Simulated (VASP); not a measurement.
# MgO2 (I4/mcm) in VASP: further runs

One crystal, MgO2, is run at these levels: PBE; tasks: relaxation of cell and atoms.

Everything below comes from runs of VASP 6.6.1. Logs are shortened: lines on timing, memory, paths and dates and some standing lists are left out, and cuts for length are marked.

### Step 1. The structure

Symmetry: I4/mcm, No. 140, tetragonal system. The conventional cell has a = 3.999 Å, b = 3.999 Å, c = 4.746 Å, α = 90.00°, β = 90.00°, γ = 90.00°. Mg (site symmetry 422) is surrounded by 8 O at 2.00 Å. O (site symmetry m2m) has 1 O at 1.30 Å as nearest neighbours.

The cell was built by a generator and needn't be a form met in nature.

### Step 2. Relaxation of cell and atoms, PBE, target pressure 104 GPa, at which the enthalpy is minimised

INCAR

```
  PREC = Accurate
  ENCUT = 520
  EDIFF = 1E-7
  ISMEAR = 0
  SIGMA = 0.02
  LREAL = False
  LASPH = True
  NELM = 60
  ALGO = Normal
  ISIF = 3
  LWAVE = False
  LCHARG = False
  GGA = PE
  IBRION = 2
  NSW = 80
  EDIFFG = -0.002
  PSTRESS = 1040.0
  KPAR = 4
```

KPOINTS

```
Automatic mesh
0
Gamma
  6 6 6
```

POSCAR

```
MgO2
1.0
   -1.9997000000      1.9997000000      2.3729000000
    1.9997000000     -1.9997000000      2.3729000000
    1.9997000000      1.9997000000     -2.3729000000
Mg O
2 4
Direct
    0.2500000000      0.2500000000      0.0000000000
    0.7500000000      0.7500000000      0.0000000000
    0.1151000000      0.6151000000      0.7302000000
    0.6151000000      0.8849000000      0.5000000000
    0.8849000000      0.3849000000      0.2698000000
    0.3849000000      0.1151000000      0.5000000000
```

Potentials or basis: VASP PAW PBE potentials, release 64 (Mg, O).

The run is started by

```bash
cat potpaw_PBE.64/Mg/POTCAR potpaw_PBE.64/O/POTCAR > POTCAR
mpirun -np 4 vasp_std > vasp.out
```

OUTCAR:

```text
PREC = Accurate
   ENCUT = 520
   EDIFF = 1E-7
   ISMEAR = 0
   LREAL = False
   LASPH = True
   NELM = 60
   ISIF = 3
   GGA = PE
   IBRION = 2
   NSW = 80
   EDIFFG = -0.002
   PSTRESS = 1040.0

 ion  position               nearest neighbor table
   1  0.250  0.250  0.000-   5 2.00   3 2.00   6 2.00   6 2.00   4 2.00   3 2.00   4 2.00   5 2.00
                             2 2.37   2 2.37   4 2.77   6 2.77   4 2.77   3 2.77   6 2.77   3 2.77
   2  0.750  0.750  0.000-   5 2.00   4 2.00   3 2.00   4 2.00   6 2.00   6 2.00   3 2.00   5 2.00
                             1 2.37   1 2.37   4 2.77   6 2.77   4 2.77   3 2.77   3 2.77   6 2.77
   3  0.115  0.615  0.730-   5 1.30   2 2.00   1 2.00   1 2.00   2 2.00   1 2.77   2 2.77   2 2.77
                             1 2.77
   4  0.615  0.885  0.500-   6 1.30   2 2.00   2 2.00   1 2.00   1 2.00   1 2.77   2 2.77   1 2.77
                             2 2.77
   5  0.885  0.385  0.270-   3 1.30   2 2.00   1 2.00   2 2.00   1 2.00   1 2.77   2 2.77   2 2.77
                             1 2.77
   6  0.385  0.115  0.500-   4 1.30   1 2.00   1 2.00   2 2.00   2 2.00   2 2.77   2 2.77   1 2.77
                             1 2.77

  LATTYP: Found a body centered tetragonal cell.
 ALAT       =     3.9994000000
 C/A-ratio  =     1.1866279942

  Lattice vectors:

 A1 = (  -1.9997000000,   1.9997000000,   2.3729000000)
 A2 = (   1.9997000000,  -1.9997000000,   2.3729000000)
 A3 = (   1.9997000000,   1.9997000000,  -2.3729000000)

Analysis of symmetry for initial positions (statically):
=====================================================================
 Subroutine PRICEL returns:
 Original cell was already a primitive cell.

 Routine SETGRP: Setting up the symmetry group for a
 body centered tetragonal supercell.

 Subroutine GETGRP returns: Found 16 space group operations
 (whereof  8 operations were pure point group operations)
 out of a pool of 16 trial point group operations.

The static configuration has the point symmetry C_4h.
 The point group associated with its full space group is D_4h.

Analysis of symmetry for dynamics (positions and initial velocities):
=====================================================================
 Subroutine PRICEL returns:
 Original cell was already a primitive cell.

 Routine SETGRP: Setting up the symmetry group for a
 body centered tetragonal supercell.

 Subroutine GETGRP returns: Found 16 space group operations
 (whereof  8 operations were pure point group operations)
 out of a pool of 16 trial point group operations.

The dynamic configuration has the point symmetry C_4h.
[... 131 lines left out ...]
  Thomas-Fermi vector in A             =   2.593420
   LORBIT       =      0    0 simple, 1 ext, 2 COOP (PROOUT), +10 PAW based schemes
   GGA     = PE    functional components
   LHFCALC =     F    Hartree Fock is set to
   AEXX    =    0.0000 exact exchange contribution
   IVDW    =     0    specifies the selected vdW correction
   LEPSILON=     F    determine dielectric tensor
   LRPA    =     F    only Hartree local field effects (RPA)
 conjugate gradient relaxation of ions
 non-spin polarized calculation
 Gauss-broadening in eV      SIGMA  =   0.02
  energy-cutoff  :      520.00
  volume of cell :       37.96
 maximum number of plane-waves:      1041
   NGX = 13   NGY = 13   NGZ = 13

--------------------------------------- Ionic step        1  -------------------------------------------

 number of electron      27.9999987 magnetization

 Free energy of the ion-electron system (eV)
  ---------------------------------------------------
  ext. energy  EPLUGINS =         0.00000000
  ---------------------------------------------------
  free energy    TOTEN  =       -27.67945954 eV

  energy without entropy =      -27.67945954  energy(sigma->0) =      -27.67945954

------------------------ aborting loop because EDIFF is reached ----------------------------------------

  FORCE on cell =-STRESS in cart. coord.  units (eV):
  Direction    XX          YY          ZZ          XY          YZ          ZX
  --------------------------------------------------------------------------------------
  -------------------------------------------------------------------------------------
  Total       27.8373069     27.8373069     21.5164411      0.0000000      0.0000000      0.0000000
  in kB     1175.0833655   1175.0833655    908.2635791      0.0000000      0.0000000      0.0000000
  external PRESSURE =      46.1434367 kB  Pullay stress =    1040.0000000 kB
[... 109 lines left out ...]
  energy  without entropy=      -27.6417016857  energy(sigma->0) =      -27.64170169

  enthalpy is  TOTEN    =        -2.6541382316 eV   P V=       24.9875634541

[... ionic steps 4 to 12 ...]

--------------------------------------- Ionic step       13  -------------------------------------------

 number of electron      28.0000032 magnetization

------------------------ aborting loop because EDIFF is reached ----------------------------------------
[... 79 lines left out ...]
--------------------------------------- Ionic step       15  -------------------------------------------

 number of electron      28.0000032 magnetization

 Free energy of the ion-electron system (eV)
  ---------------------------------------------------
  ext. energy  EPLUGINS =         0.00000000
  ---------------------------------------------------
  free energy    TOTEN  =       -28.00437288 eV

  energy without entropy =      -28.00437288  energy(sigma->0) =      -28.00437288

 E-fermi :   8.8541     XC(G=0): -13.1099

 val. band max:        8.7103539433   @ k =   0.5000   0.5000   0.5000
 cond. band min:      12.4716341017   @ k =  -0.3333   0.1667   0.0000
 fundamental gap:      3.7612801583
 Fermi energy:         8.8541036035

 k-point     1 :       0.0000    0.0000    0.0000
  band No.  band energies     occupation
      1     -17.0121      2.00000
      2     -13.7309      2.00000
      3      -7.9244      2.00000
      4      -7.9244      2.00000
      5      -0.1976      2.00000
      6      -0.1277      2.00000
[... 481 lines left out ...]
      5      -0.6744      2.00000
      6      -0.4813      2.00000
[... 10 lines left out ...]
     17      19.9047      0.00000
     18      20.9589      0.00000

 [... further k-points ...]

------------------------ aborting loop because EDIFF is reached ----------------------------------------

  FORCE on cell =-STRESS in cart. coord.  units (eV):
  Direction    XX          YY          ZZ          XY          YZ          ZX
  --------------------------------------------------------------------------------------
  -------------------------------------------------------------------------------------
  Total       24.4341821     24.4341821     24.4344342      0.0000000     -0.0000000      0.0000000
  in kB     1039.6558716   1039.6558716   1039.6666000      0.0000000     -0.0000000      0.0000000
  external PRESSURE =      -0.3405523 kB  Pullay stress =    1040.0000000 kB
[... 25 lines left out ...]
  energy  without entropy=      -28.0043728778  energy(sigma->0) =      -28.00437288

  enthalpy is  TOTEN    =        -3.5621030552 eV   P V=       24.4422698226

 reached required accuracy - stopping structural energy minimisation
```

OSZICAR:

```text
N       E                     dE             d eps       ncg     rms          rms(c)
DAV:   1     0.171798937630E+03    0.17180E+03   -0.16491E+04  1080   0.153E+03
DAV:   2    -0.237267185700E+02   -0.19553E+03   -0.19010E+03  1346   0.332E+02
DAV:   3    -0.307326114005E+02   -0.70059E+01   -0.69899E+01  1456   0.677E+01
[... 132 lines left out ...]
DAV:   1    -0.280044196389E+02    0.64324E-02   -0.26839E-03  1134   0.472E-01    0.431E-02
DAV:   2    -0.280043830233E+02    0.36616E-04   -0.76054E-05  1160   0.753E-02    0.200E-02
DAV:   3    -0.280043737968E+02    0.92265E-05   -0.21474E-05  1224   0.363E-02    0.624E-03
DAV:   4    -0.280043729147E+02    0.88204E-06   -0.33084E-06  1158   0.150E-02    0.183E-03
DAV:   5    -0.280043728778E+02    0.36925E-07   -0.36042E-07  1082   0.478E-03
  15 F= -.35621031E+01 E0= -.35621031E+01  d E =-.106161E-03
```

Run time: 87 s. Hardware: 4 MPI ranks of Intel Xeon Platinum 8488C (Sapphire Rapids), shared host; peak memory 0.17 GiB.

What came out:

* Free energy: -28.0044 eV
* Relaxed volume: 6.28 Å³/atom
* Relaxed cell: a = 3.681 Å, b = 3.681 Å, c = 3.681 Å, α = 114.27°, β = 114.27°, γ = 100.24°
* Space group after relaxing (to 0.05 Å): I4/mcm (No. 140)
* Energy change on relaxing (the enthalpy is what falls): -54.2 meV/atom
* Ionic steps: 15
* Pressure after relaxing: 104.0 GPa
* Band gap on the k mesh: 3.76 eV, indirect (least direct gap 4.70 eV)

Step by step:
```csv
step,energy change (eV),largest force (eV/Å),pressure (GPa),volume (Å³)
1,0.0000,5.2959,108.61,37.96
2,1.8281,4.0894,97.91,38.93
3,0.0378,3.6335,92.05,38.49
4,-0.5603,1.8800,93.57,38.27
5,-0.5673,1.0854,99.23,38.09
6,-0.6329,0.1341,96.72,38.15
7,-0.6273,0.0593,97.10,38.14
8,-0.6249,0.1276,97.24,38.14
9,0.1817,0.0398,114.87,36.91
10,-0.3046,0.0631,104.32,37.62
11,-0.2980,0.0619,104.46,37.61
12,-0.3186,0.0840,103.98,37.65
13,-0.3113,0.0317,104.15,37.63
14,-0.3314,0.0147,103.87,37.66
15,-0.3249,0.0005,103.97,37.65
```

Final structure:
```
Mg O
1.0
    -1.99725    1.99725    2.35990
     1.99725   -1.99725    2.35990
     1.99725    1.99725   -2.35990
Mg O
2 4
Direct
  0.25000 0.25000 0.00000
  0.75000 0.75000 0.00000
  0.12469 0.62469 0.74938
  0.62469 0.87531 0.50000
  0.87531 0.37531 0.25062
  0.37531 0.12469 0.50000
```

Levels at points of the mesh, in eV from the valence-band top:
| k point | band 12 | band 13 | band 14 | band 15 | band 16 | band 17 |
| --- | --- | --- | --- | --- | --- | --- |
| (0.00, 0.00, 0.00) | -3.91 | -3.91 | -0.53 | 5.16 | 5.16 | 8.40 |
| (0.50, 0.00, 0.00) | -2.86 | -2.39 | -2.39 | 3.84 | 3.84 | 11.18 |
| (0.50, 0.50, 0.00) | -2.88 | -2.60 | -1.63 | 4.47 | 4.89 | 10.76 |
| (0.50, 0.50, 0.50) | -1.67 | -1.67 | 0.00 | 4.93 | 4.93 | 12.32 |

Caveat: the cell is relaxed towards a set pressure, so the enthalpy falls and the energy may rise. A k mesh can miss the band edges.

### Step 3. Relaxation of cell and atoms, PBE, target pressure 104 GPa, at which the enthalpy is minimised

This run uses another cell than the first one, of 6.28 Å³/atom, 0.992 times its volume.

INCAR is that of step 2.

KPOINTS is that of step 2.

POSCAR

```
MgO2                                    
1.0
   -1.9972494155      1.9972494155      2.3599031520
    1.9972494155     -1.9972494155      2.3599031520
    1.9972494155      1.9972494155     -2.3599031520
  Mg              O             
     2     4
Direct
     0.2500000000000000    0.2500000000000000    0.0000000000000000
     0.7500000000000000    0.7500000000000000    0.0000000000000000
     0.1246885325833403    0.6246885325833402    0.7493770651666808
     0.6246885325833402    0.8753114674166598    0.5000000000000000
     0.8753114674166598    0.3753114674166595    0.2506229348333122
     0.3753114674166596    0.1246885325833403    0.5000000000000000
```

Potentials or basis: VASP PAW PBE potentials, release 64 (Mg, O).

The run is started by

```bash
cat potpaw_PBE.64/Mg/POTCAR potpaw_PBE.64/O/POTCAR > POTCAR
mpirun -np 4 vasp_std > vasp.out
```

It took 11 s on 4 MPI ranks of Intel Xeon Platinum 8488C (Sapphire Rapids), shared host; peak memory 0.15 GiB.

The run converged. Its results:

```
Free energy             : -28.0035 eV
Pressure after relaxing : 104.0 GPa
Band gap on the k mesh  : 3.76 eV, indirect (least direct gap 4.70 eV)
```

Final structure:
```
Mg O
1.0
    -1.99725    1.99725    2.35990
     1.99725   -1.99725    2.35990
     1.99725    1.99725   -2.35990
Mg O
2 4
Direct
  0.25000 0.25000 0.00000
  0.75000 0.75000 0.00000
  0.12469 0.62469 0.74938
  0.62469 0.87531 0.50000
  0.87531 0.37531 0.25062
  0.37531 0.12469 0.50000
```

Levels at points of the mesh, in eV from the valence-band top:
| k point | band 12 | band 13 | band 14 | band 15 | band 16 | band 17 |
| --- | --- | --- | --- | --- | --- | --- |
| (0.00, 0.00, 0.00) | -3.91 | -3.91 | -0.53 | 5.16 | 5.16 | 8.40 |
| (0.50, 0.00, 0.00) | -2.86 | -2.39 | -2.39 | 3.84 | 3.84 | 11.18 |
| (0.50, 0.50, 0.00) | -2.88 | -2.60 | -1.63 | 4.47 | 4.89 | 10.76 |
| (0.50, 0.50, 0.50) | -1.67 | -1.67 | 0.00 | 4.93 | 4.93 | 12.32 |

Caveat: the relaxation stopped at its first step, so nothing moved; the cell is relaxed towards a set pressure, so the enthalpy falls and the energy may rise. A k mesh can miss the band edges.
